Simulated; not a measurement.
This input for LaTe, relaxed from a PbO-type start to space group Pm-3m (read at 0.02 Å) was spoiled on purpose:

```yaml
crystal:
  lattice:
    - [5.5791612219, 0.0, 0.0]
    - [0.0, 5.5791612219, 0.0]
    - [0.0, 0.0, 3.9257191649]
  atoms:
    - { symbol: La, position: [0.5, 0.0, 0.5] }
    - { symbol: La, position: [0.0, 0.5, 0.5] }
    - { symbol: Te, position: [0.0, 0.0, 0.0] }
    - { symbol: Te, position: [0.5, 0.5, 0.0] }
basis:
  ecutwfc: 420
  ecutrho_ratio: 4
kpoints:
  mp_grid: { grid: [6, 6, 8] }
hamiltonian:
  Xc: pbe
scf:
  occupations: { method: gaussian, width: 0.05 }
  max_iter: 100
output:
  forces: true
  stress: true
```

Launched as:
```sh
dft run input.yaml --threads 2 --pin off --max-ram 2662MiB --backend cpu --events-out ev --progress --plain --runs-dir out
```

Problem. What is wrong with it?

Solution. A misspelt key. Against the sound input: hamiltonian.xc: "xc" → "Xc" (the cap on iterations is only a precaution).

What the program printed:

```
Error: YAML parse error: error: line 17 column 3: unknown field `Xc`, expected one of xc, dispersion, noncollinear_xc, pseudopotentials, hubbard, deformation_potential_offset, integrals
  --> <input>:17:3
   |
```

The input was refused before any iteration. It ran for 0.02 s on 2 threads of Arm Neoverse V2 (shared host), peak memory 0.021 GiB. The run before the change (PBE, 420 eV, 6×6×8 mesh) gave:

```tsv
run	P (GPa)	gap on the mesh (eV)	cell moment (μB)	largest force component (eV/Å)
sound	0.0	metal	–	0.000
```

This is a trial structure; measured cells of the compound in the Crystallography Open Database are in space group Fm-3m (rock salt).
